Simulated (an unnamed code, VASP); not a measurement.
## CsH: VASP beside the unnamed code

File POSCAR:

```
CsH
1.0
    0.0358837931      3.5310584437      3.5310584437
    3.5310584437      0.0358837931      3.5310584437
    3.5310584437      3.5310584437      0.0358837931
Cs H
1 1
Direct
    0.0007616306      0.0007616306      0.0007616306
    0.2492383694      0.2492383694      0.2492383694
```

The input INCAR.step1:

```
SYSTEM = CsH
ALGO = Normal
EDIFF = 1E-4
ENCUT = 520
GGA = PE
ISMEAR = 0
LASPH = .True.
LCHARG = .False.
LREAL = .False.
LWAVE = .True.
NBANDS = 12
NELM = 100
PREC = Accurate
SIGMA = 0.01
```

Contents of INCAR.step2:

```
SYSTEM = CsH
ALGO = Normal
EDIFF = 1E-7
ENCUT = 520
ISIF = 2
ISMEAR = 0
ISTART = 1
LASPH = .True.
LCHARG = .False.
LMIXTAU = .True.
LREAL = .False.
LWAVE = .False.
METAGGA = R2SCAN
NBANDS = 12
NELM = 100
PREC = Accurate
SIGMA = 0.01
```

File KPOINTS:

```
k-points
0
Gamma
  6 6 6
  0 0 0
```

Input for the unnamed code:

```yaml
crystal:
  lattice:
    - [0.0358837931, 3.5310584437, 3.5310584437]
    - [3.5310584437, 0.0358837931, 3.5310584437]
    - [3.5310584437, 3.5310584437, 0.0358837931]
  atoms:
    - { symbol: Cs, position: [0.0007616306, 0.0007616306, 0.0007616306] }
    - { symbol: H, position: [0.2492383694, 0.2492383694, 0.2492383694] }
kpoints:
  mp_grid: { grid: [6, 6, 6] }
  band_path:
    path:
      - [0.0, 0.0, 0.0]
      - [-0.5, -0.5, 0.0]
      - [-0.375, -0.375, 0.25]
      - [-0.375, 0.0, 0.375]
      - [0.0, 0.0, 0.5]
      - [-0.5, -0.25, 0.25]
      - [0.25, -0.5, -0.25]
      - [0.0, 0.5, 0.5]
    npoints: 1
hamiltonian:
  xc: r2scan
scf:
  occupations: { method: fixed }
  n_extra_bands: 4
output:
  forces: true
  stress: true
  eigenvalues: true
  write_density: true
  write_potential: true
  elf: true
  volumetric_format: npy
```

Change from the starting cell: shear_111 strain +1.5%.

Alike in both runs: task single point; functional r2SCAN; k mesh 6 × 6 × 6; no spin polarisation.

```csv
,VASP,unnamed code
version,VASP 6.6.1,unnamed code
potentials or method,"VASP PAW PBE potentials, release 64 (Cs_sv, H)","plane waves, PAW"
plane-wave cutoff (eV),520,500
occupations,"gaussian, width 0.01 eV",fixed
valence electrons in the cell,10,10
```

```tsv
	VASP	unnamed code	unnamed code less VASP
gap on the k mesh at the Fermi level (eV)	3.16	3.16	+0.004
pressure (GPa)	-0.1	-0.1	0.00
rms of the force components (eV/Å)	0.003	0.003	-0.0002
```

Atom by atom the forces differ by 0.000 eV/Å (rms over components).

Caveats: the PAW data sets were made with another functional, which shifts forces and pressure a little (VASP); spin-orbit coupling is left out, which moves the levels of the heavy elements. A k mesh can miss the band edges.

Cost of the runs:

|  | VASP | unnamed code |
| --- | --- | --- |
| wall time | not given | 5.6 s |
| run on | 1 core | 4 threads |
| processor | AMD EPYC 7R43 (Zen 3) | Arm Neoverse N1 |
| launch command | `mpirun -np 1 vasp_std > vasp.out` | `dft run input.yaml --threads 4 --pin off --max-ram 3686MiB --backend cpu --events-out ev --progress --plain --runs-dir out` |

Each run was timed once on a shared host, so it is rough. A time includes anything else that the run computed. The unnamed code was a development build. These times show the scale of the cost.
